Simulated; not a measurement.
MgTe built on the NiAs prototype, relaxed with r2SCAN: 6 runs in a plane-wave code, each a calculation of independent-particle optics. It is hexagonal, P6_3/mmc (No. 194); a = 4.210 Å, c = 6.861 Å in the conventional setting, 26.33 Å³ an atom. Mg is surrounded by 6 Te at 2.98 Å; Te is surrounded by 6 Mg at 2.98 Å. No spin polarisation and no zero-point or thermal motion; the cell was built from a prototype and may be hypothetical.

```yaml
crystal:
  lattice:
    - [4.21023, 0.00000, 0.00000]
    - [-2.10511, 3.64616, 0.00000]
    - [0.00000, 0.00000, 6.86108]
  atoms:
    - { symbol: Mg, position: [0.00000, 0.00000, 0.00000] }
    - { symbol: Mg, position: [0.00000, 0.00000, 0.50000] }
    - { symbol: Te, position: [0.33333, 0.66667, 0.25000] }
    - { symbol: Te, position: [0.66667, 0.33333, 0.75000] }
```

On meshes this coarse, single peaks can be features of the mesh. No local fields, no excitons; the zone sum runs over the cells of the mesh, and ε∞ includes the bands left out of the spectrum. Up to four peaks are listed, those above 15 % of the tallest and inside the complete range; the four can differ from row to row. Rows marked drawn have settings drawn at random (some not listed).

```tsv
functional	k mesh	broadening (eV)	scissors (eV)	range (eV)	settings	direct gap on the mesh before scissors (eV)	ε∞ xx	ε∞ yy	ε∞ zz	complete up to (eV)	tallest peaks of mean ε₂ (eV)
PBE	6×6×4	0.1	0.00	0–12	chosen	1.89	9.64	9.64	9.90	12.0	3.55 3.95 4.75 5.25
r2SCAN	6×6×4	0.1	0.00	0–12	chosen	2.72	7.84	7.84	7.95	12.0	3.55 4.60 5.30 5.75
LDA	6×6×4	0.03	1.50	2–30	drawn	1.70	7.64	7.64	7.82	30.0	4.90 5.35 5.70 6.25
PBEsol	6×6×2	0.03	2.50	0–10	drawn	1.82	6.61	6.61	6.75	10.0	6.00 6.40 7.20 7.70
```

**Question.** Estimate from these rows what the further settings give.
```tsv
functional	k mesh	broadening (eV)	scissors (eV)	range (eV)	settings
PBEsol	6×6×2	0.4	0.00	2–6	drawn
PBE	6×6×4	0.1	0.84 (to HSE06)	0–12	chosen
```

**Answer.**

| functional | k mesh | broadening (eV) | scissors (eV) | range (eV) | settings | direct gap on the mesh before scissors (eV) | ε∞ xx | ε∞ yy | ε∞ zz | complete up to (eV) | tallest peaks of mean ε₂ (eV) |
| --- | --- | --- | --- | --- | --- | --- | --- | --- | --- | --- | --- |
| PBEsol | 6×6×2 | 0.4 | 0.00 | 2–6 | drawn | 1.82 | 9.89 | 9.89 | 10.15 | 6.0 | 4.00 |
| PBE | 6×6×4 | 0.1 | 0.84 (to HSE06) | 0–12 | chosen | 1.89 | 8.23 | 8.23 | 8.43 | 12.0 | 4.35 4.80 5.60 6.05 |

The fundamental gap is indirect (0.85 eV with PBE on 6×6×4); the table holds the direct one.

Spin-orbit coupling is left out, which matters wherever the heavy atoms make up the band edges.

Cost: 6 timed runs behind this (inputs of 4 atoms) took 30 s to 1.9 min of wall time each (median 58 s), on 4 threads of Arm Neoverse N1. Launch command: `dft run input.yaml --threads 4 --pin off --max-ram 3686MiB --backend cpu --events-out ev --progress --plain --runs-dir out`. The hosts were shared, and the program was a development build.
